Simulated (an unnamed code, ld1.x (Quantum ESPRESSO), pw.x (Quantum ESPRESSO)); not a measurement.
## Rb: does the TM potential hold in the solid?

rubidium, norm-conserving Troullier–Martins (Kleinman–Bylander form), made with ld1.x (Quantum ESPRESSO) 7.5 (PBE, scalar-relativistic). Core [Kr], reference 5s1 5p0. Waves: 5s (bound): rc 4.20 bohr; 5p (bound, empty): rc 4.20 bohr; 4d channel at 0.1 Ry: rc 4.30 bohr. Local part: all-electron potential smoothed inside 3.88 bohr (lloc = -1). Core correction: none.

Crystal test: diamond Rb in pw.x 7.5, no spin, 8³ k-points, Fermi–Dirac smearing 0.01 Ry, cutoffs 35/140 Ry. The reference is all-electron LAPW (unnamed code) with the same functional, mesh and smearing; V0 and B0 come from Birch–Murnaghan fits to the pressures at five volumes. Errors are pseudo minus all-electron; Δ is the rms difference of the E(V) curves that follow from these fits, minima aligned, over ±6 % about the mean V0. Mesh and smearing are coarse, so the numbers serve the comparison and aren't converged zero-temperature values; the lattice is a test structure that the element need not adopt.

| V (Å³/atom) | P all-electron (GPa) | P pseudo (GPa) |
| --- | --- | --- |
| 134.625 | 0.05 | 0.06 |
| 138.168 | 0.02 | 0.03 |
| 141.711 | -0.00 | 0.01 |
| 145.254 | -0.02 | -0.01 |
| 148.797 | -0.04 | -0.03 |

All-electron: a0 = 10.418 Å (V0 = 141.33 Å³/atom), B0 = 0.9 GPa.

Pseudopotential: mean pressure error (GPa): +0.01; a0 (Å): 10.455; a0 error (%): +0.35; B0 error (%): -7.8; Δ (meV/atom): 0.3. Atomic configuration tests: 1 of 2 tests not solved or not reliable. The logarithmic derivative shows an extra or strongly shifted pseudo pole above the reference energy (s near 0.16 Ry, p near 1.58 Ry).

At the middle volume, how do free energy and pressure move when the wave cutoff is lowered (ecutrho kept at four times it)?

```json
{"cutoff (Ry)": "16", "shift of F (meV/atom)": "+0.0", "shift of P (GPa)": "-0.00"}
{"cutoff (Ry)": "21", "shift of F (meV/atom)": "+0.0", "shift of P (GPa)": "-0.00"}
{"cutoff (Ry)": "28", "shift of F (meV/atom)": "+0.0", "shift of P (GPa)": "+0.00"}
```

The run at the middle volume (29 k-points, 8 iterations) took about 20 s on one core of a shared host (Intel(R) Xeon(R) 6975P-C, 192 threads, 378 GiB, load 68).
